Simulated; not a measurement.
A crystal relaxed with r2SCAN in a plane-wave code has space group R3m:H (No. 160) and a = 4.163 Å, c = 20.421 Å.

| atom | site | x | y | z |
| --- | --- | --- | --- | --- |
| Xx | 3a | 0.6667 | 0.3333 | 0.3331 |
| In | 3a | 0.3333 | 0.6667 | 0.1674 |
| As | 3a | 0.3333 | 0.6667 | 0.2968 |
| As | 3a | 0.0000 | 0.0000 | 0.1194 |

r2SCAN gives a direct gap of 1.07 eV at Γ. The PBE gap is direct at Γ: 0.56 eV. Meshes: r2SCAN 8×8×8, PBE 8×8×8.

Q: Which element is Xx?
A. Al
B. Ga
C. B
D. Tl

A: A. Xx is Al: AlInAs2, ordered on the zincblende lattice (R3m) with 4 atoms a cell. Al has 4 As at 2.44–2.51 Å; In has 4 As at 2.60–2.64 Å; As has 3 Al at 2.51 Å and 1 In at 2.64 Å; As has 1 Al at 2.44 Å and 3 In at 2.60 Å.

Simulation only: spin-unpolarised, and no claim that this is the phase found in nature.

No spin-orbit coupling is included; it can move band edges with weight on the heavy atoms by tenths of an eV.

The PAW potentials are those of the set soft_1; totals can't be set beside those of other sets.

Wall time of the runs with 4 atoms in the input: PBE band structure, 26 s; PBE relaxation, 41 s; r2SCAN single point, 66 s; r2SCAN relaxation, 1.9 min. They ran on 2 threads of Arm Neoverse N1. This isn't a like-for-like benchmark. The hosts were shared, so the times are rough. The program was a development build.
